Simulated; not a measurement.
The system is HgO.

```
Hg O
1.0
     3.38139    0.00000    0.00000
     0.00000    3.38139    0.00000
     0.00000    0.00000    3.38139
Hg O
1 1
Direct
  0.50000 0.50000 0.50000
  0.00000 0.00000 0.00000
```

The cell was built by a generator and needn't be a form met in nature.

| Property | Result |
| --- | --- |
| Program | unnamed code |
| Task | relaxation of cell and atoms |
| Functional | RPBE |
| Dispersion | D4 |
| Potentials or basis | built-in PAW |
| Cutoff | 420 eV (not typed: the program's choice for these potentials) |
| k mesh | 8 × 8 × 8 |
| Occupations | fermi-dirac, width 0.05 eV |
| Spin | no spin polarisation |

At the start: volume 19.33 Å³/atom.

Q: Where does the relaxation end?

A: It ends after 9 steps and the volume is 13.49 Å³/atom (-30.2 %); space group Pm-3m (No. 221, to 0.05 Å).

The path:
```csv
step,energy change (eV),largest force (eV/Å),volume (Å³)
1,0.0000,0.0000,38.66
2,-0.5572,0.0000,33.28
3,-0.8977,0.0000,28.42
4,-0.9108,0.0000,26.05
5,-0.9246,0.0000,27.02
6,-0.9245,0.0000,27.08
7,-0.9182,0.0000,27.08
8,-0.9185,0.0000,26.99
9,-0.9182,0.0000,26.99
```

Final structure:
```cif
data_structure
_symmetry_space_group_name_H-M 'P 1'
_symmetry_Int_Tables_number 1
_cell_length_a 2.9995
_cell_length_b 2.9995
_cell_length_c 2.9995
_cell_angle_alpha 90.000
_cell_angle_beta 90.000
_cell_angle_gamma 90.000
_cell_volume 26.99
loop_
_atom_site_label
_atom_site_type_symbol
_atom_site_fract_x
_atom_site_fract_y
_atom_site_fract_z
_atom_site_occupancy
Hg1 Hg 0.50000 0.50000 0.50000 1
O1 O 0.00000 0.00000 0.00000 1
```

Caveat: the volume moved by over 15 %; the plane-wave basis is chosen anew once the cell has moved, so the energies of steps on either side of that aren't comparable; the pressure holds a Pulay correction of +0.4 GPa for the finite cutoff; pairwise dispersion overbinds metals, which lowers pressure and volume; the PAW data sets come from PBE, with cores solved anew for the run's functional, which leaves a small shift of forces and pressure.

The RPBE+D4 cell relaxation behind this (2 atoms in its input) took 7.5 s of wall time on 2 threads of Arm Neoverse V2, with a peak memory of 0.3 GiB. Command: `dft run input.yaml --threads 2 --pin off --max-ram 5632MiB --backend cpu --events-out ev --progress --plain --runs-dir out`. The host was shared, so the time is rough. The program was a development build.
